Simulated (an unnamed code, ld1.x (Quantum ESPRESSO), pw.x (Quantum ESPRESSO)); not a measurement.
**From atom to crystal: ultrasoft potential for calcium (Ca)**

ld1.x (Quantum ESPRESSO) 7.5 input, shortened:

```
&input
   title='Ca', zed=20., rel=1, dft='PBE', iswitch=3,
   config='[Ar] 3d0 4s2 4p0 4f-2'
 /
 &inputp
   pseudotype=3, tm=.true., lloc=-2, rcloc=2.10,
   nlcc=.false.,
   which_augfun='PSQ', rmatch_augfun_nc=.true.
 /
7
3S  1  0   2.00   0.00  2.20  2.45  0.0
4S  2  0   2.00   0.00  2.20  2.45  0.0
3P  2  1   6.00   0.00  1.75  2.30  0.0
4P  3  1   0.00   0.00  1.75  2.30  0.0
3D  3  2   0.00   0.00  1.85  2.35  0.0
3D  3  2   0.00   4.15  1.85  2.35  0.0
4F  4  3  -2.00  -0.10  1.30  1.80  0.0
 &test
   configts(1)='3s2 3p6 3d0 4s2 4p0'
 /
```

Atomic tests: cutoffs needed: 15 Ry and 25 Ry (the cutoffs (Ry, on a coarse ladder) from which the occupation-weighted sum of valence levels, in a spherical-Bessel basis at the reference potential, stays within 10 and 1 mRy of its value at 400 Ry); ghost test: no extra level below or beside the all-electron valence levels (s, p, d, f tested) (spherical-Bessel basis up to 400 Ry, 20 bohr box); configuration tests: test run stopped at test 5 of 7 (negative rho), 1 before it not solved.

Crystal test: bcc Ca in pw.x 7.5, no spin, 11³ k-points, Fermi–Dirac smearing 0.01 Ry, cutoffs 40/500 Ry. The reference is all-electron LAPW (unnamed code) with the same functional, mesh and smearing; V0 and B0 come from Birch–Murnaghan fits to the pressures at five volumes. Errors are pseudo minus all-electron; Δ is the rms difference of the E(V) curves that follow from these fits, minima aligned, over ±6 % about the mean V0. Mesh and smearing are coarse, so the numbers serve the comparison and aren't converged zero-temperature values; the lattice is a test structure that the element need not adopt.

```tsv
V (Å³/atom)	P all-electron (GPa)	P pseudo (GPa)
40.073	0.96	1.31
41.127	0.46	0.79
42.182	0.00	0.32
43.237	-0.40	-0.10
44.291	-0.77	-0.48
```

All-electron: a0 = 4.386 Å (V0 = 42.19 Å³/atom), B0 = 17.2 GPa.

Pseudopotential: mean pressure error (GPa): +0.32; a0 (Å): 4.413; a0 error (%): +0.62; B0 error (%): -2.1; Δ (meV/atom): 2.9. This is a poor potential for the solid. Atomic configuration tests: test run stopped at test 5 of 7 (negative rho), 1 before it not solved.

At the middle volume, how do free energy and pressure move when the wave cutoff is lowered (ecutrho held at 500 Ry)?

```tsv
cutoff (Ry)	shift of F (meV/atom)	shift of P (GPa)
18	+167.3	-1.32
24	+20.2	-0.49
32	+4.0	+0.02
```

The run at the middle volume (56 k-points, 15 iterations) took about 30 s on one core of a shared host (Neoverse-V2, 96 threads, 377 GiB, load 26).
